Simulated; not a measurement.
Computed with an electronic-structure code, DFT PBE, scalar-relativistic, plane waves, PAW. All cells share a 420 eV cutoff and Γ-centred k meshes spaced at most about 0.3 Å⁻¹ (about 0.25 or finer for metals, 2π included). No spin polarisation in the final relaxations.

All energies are static (0 K, no zero-point motion).

Two forms of GaB₃As₄ were relaxed alike.

1.

```cif
data_structure
_symmetry_space_group_name_H-M 'P-43m'
_symmetry_Int_Tables_number 215
_cell_length_a 5.0559
_cell_length_b 5.0559
_cell_length_c 5.0559
_cell_angle_alpha 90.000
_cell_angle_beta 90.000
_cell_angle_gamma 90.000
_cell_volume 129.24
loop_
_atom_site_label
_atom_site_type_symbol
_atom_site_symmetry_multiplicity
_atom_site_Wyckoff_symbol
_atom_site_fract_x
_atom_site_fract_y
_atom_site_fract_z
_atom_site_occupancy
Ga1 Ga 1 a 0.00000 0.00000 0.00000 1
B1 B 3 c 0.00000 0.50000 0.50000 1
As1 As 4 e 0.73357 0.73357 0.26643 1
```

2.

```cif
data_structure
_symmetry_space_group_name_H-M 'P3m1'
_symmetry_Int_Tables_number 156
_cell_length_a 3.5277
_cell_length_b 3.5277
_cell_length_c 11.9032
_cell_angle_alpha 90.000
_cell_angle_beta 90.000
_cell_angle_gamma 120.000
_cell_volume 128.29
loop_
_atom_site_label
_atom_site_type_symbol
_atom_site_symmetry_multiplicity
_atom_site_Wyckoff_symbol
_atom_site_fract_x
_atom_site_fract_y
_atom_site_fract_z
_atom_site_occupancy
Ga1 Ga 1 a 0.00000 0.00000 0.25422 1
B1 B 1 c 0.66667 0.33333 0.51672 1
B2 B 1 c 0.66667 0.33333 0.98444 1
B3 B 1 a 0.00000 0.00000 0.75094 1
As1 As 1 c 0.66667 0.33333 0.15955 1
As2 As 1 c 0.66667 0.33333 0.69395 1
As3 As 1 a 0.00000 0.00000 0.46035 1
As4 As 1 a 0.00000 0.00000 0.92783 1
```

Question: Which is lower in energy, and by how much?

Answer: They are level within the accuracy (2 meV/atom apart, with cell 2 the lower in these runs). Cell 1 has Ga and B ordered on zinc blende sites, space group P-43m (No. 215), 16.2 Å³/atom and a gap of 0.47 eV on its mesh; cell 2 has Ga and B ordered on wurtzite sites, space group P3m1 (No. 156), 16.0 Å³/atom and no gap. Counting As atoms around B and Ga (those within 1.25 times the shortest such distance or 1.15 times the sum of covalent radii), cell 1 and cell 2 both have Ga 4, B 4. Even the lower one lies +0.07 eV/atom against the reference forms of the elements (uncorrected), so neither is stable at this level. Both come from invented guesses. A third cell relaxed alike, in P-4m2, lies 46 meV/atom below the lower of the two.

Kohn–Sham gaps at this level usually fall short of measured ones. The zero gap of P3m1 may come from the functional, which often closes small gaps, or the cell may be a true semimetal. Cells relaxed within their symmetry can be saddle points.

Cost: 3 of the runs behind this (PBE cell relaxation; inputs of 8 atoms) needed 19 to 50 s of wall time each, on one thread of AMD EPYC 9R45 (Zen 5). Launch command: `dft run input.yaml --threads 1 --pin off --max-ram 2560MiB --backend cpu --events-out ev --progress --plain --runs-dir out`. The hosts were shared, and the program was a development build.
